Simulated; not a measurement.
# Vacancy on the Si site of AlB2-type ThSi2

Level of theory: DFT, PBE, scalar-relativistic, no spin polarisation; plane waves to 420 eV with PAW datasets, Γ-centred 2×2×2 mesh, 0.05 eV Gaussian smearing. The datasets are the program's generated set soft_2.

The start was a prototype's sites filled with these elements; the Crystallography Open Database holds the compound in this structure.

One Si atom is removed from a 2×2×2 supercell (24 sites) at the volume of the relaxed crystal; the cell stays neutral and its atoms are relaxed. The perfect supercell:

```yaml
crystal:
  lattice:
    - [8.24713, 0.00000, 0.00000]
    - [-4.12356, 7.14222, 0.00000]
    - [0.00000, 0.00000, 8.33384]
  atoms:
    - { symbol: Th, position: [0.00000, 0.00000, 0.00000] }
    - { symbol: Si, position: [0.16667, 0.33333, 0.25000] }
    - { symbol: Si, position: [0.33333, 0.16667, 0.25000] }
    - { symbol: Th, position: [0.00000, 0.00000, 0.50000] }
    - { symbol: Si, position: [0.16667, 0.33333, 0.75000] }
    - { symbol: Si, position: [0.33333, 0.16667, 0.75000] }
    - { symbol: Th, position: [0.00000, 0.50000, 0.00000] }
    - { symbol: Si, position: [0.16667, 0.83333, 0.25000] }
    - { symbol: Si, position: [0.33333, 0.66667, 0.25000] }
    - { symbol: Th, position: [0.00000, 0.50000, 0.50000] }
    - { symbol: Si, position: [0.16667, 0.83333, 0.75000] }
    - { symbol: Si, position: [0.33333, 0.66667, 0.75000] }
    - { symbol: Th, position: [0.50000, 0.00000, 0.00000] }
    - { symbol: Si, position: [0.66667, 0.33333, 0.25000] }
    - { symbol: Si, position: [0.83333, 0.16667, 0.25000] }
    - { symbol: Th, position: [0.50000, 0.00000, 0.50000] }
    - { symbol: Si, position: [0.66667, 0.33333, 0.75000] }
    - { symbol: Si, position: [0.83333, 0.16667, 0.75000] }
    - { symbol: Th, position: [0.50000, 0.50000, 0.00000] }
    - { symbol: Si, position: [0.66667, 0.83333, 0.25000] }
    - { symbol: Si, position: [0.83333, 0.66667, 0.25000] }
    - { symbol: Th, position: [0.50000, 0.50000, 0.50000] }
    - { symbol: Si, position: [0.66667, 0.83333, 0.75000] }
    - { symbol: Si, position: [0.83333, 0.66667, 0.75000] }
```

What does it cost to form the vacancy, with the atom put into elemental Si in its standard state?

0.37 eV. So small a cell and so coarse a mesh can leave errors of tenths of an eV, and no corrections are included. The vacancy's nearest images are 8.2 Å away.

The relaxed cell with the vacancy (pressure -1.1 GPa against 0.3 GPa without it; gap zero (metallic) against zero (metallic)):

```
CELL_PARAMETERS angstrom
8.24713 0.00000 0.00000
-4.12356 7.14222 0.00000
0.00000 0.00000 8.33384
ATOMIC_POSITIONS crystal
Th 0.99901 0.99802 0.00101
Si 0.16667 0.33333 0.25000
Si 0.33366 0.16634 0.25000
Th 0.99901 0.99802 0.49899
Si 0.32280 0.17720 0.75000
Th 0.99901 0.50099 0.00101
Si 0.16794 0.83397 0.25000
Si 0.33366 0.66732 0.25000
Th 0.99901 0.50099 0.49899
Si 0.17325 0.83663 0.75000
Si 0.32280 0.64560 0.75000
Th 0.50000 0.00000 0.99843
Si 0.66603 0.33206 0.25000
Si 0.83268 0.16634 0.25000
Th 0.50000 0.00000 0.50157
Si 0.66337 0.32675 0.75000
Si 0.85440 0.17720 0.75000
Th 0.50198 0.50099 0.00101
Si 0.66603 0.83397 0.25000
Si 0.83333 0.66667 0.25000
Th 0.50198 0.50099 0.49899
Si 0.66337 0.83663 0.75000
Si 0.83333 0.66667 0.75000
```

Atom 5 (Si) hops into the vacancy (2.38 Å between the ideal sites). What barrier does a climbing-image nudged elastic band with 3 inner images give?

0.28 eV, with the band's forces under the loose tolerance of 0.08 eV/Å after 4 iterations. Energies along the band (eV): 0.00, 0.16, 0.28, 0.16, 0.00.

With an assumed attempt frequency of 10¹³ s⁻¹, how often would the atom hop at 300 K and at 1000 K?

Rate = ν exp(−E/k_BT): at 300 K, exp(−0.28/0.0259) gives about 2 × 10⁸ s⁻¹, at 1000 K, exp(−0.28/0.0862) gives about 4 × 10¹¹ s⁻¹. At 1000 K an error of 0.1 eV in the barrier is worth a factor of 3, at 300 K one of 50.

Run time of the band: 56 s on 8 threads of Arm Neoverse V2, with other jobs on the host, peak memory 3.5 GiB.

Spin–orbit coupling, which matters for such heavy elements, is left out. The k-mesh is coarse, so small energy differences aren't converged.
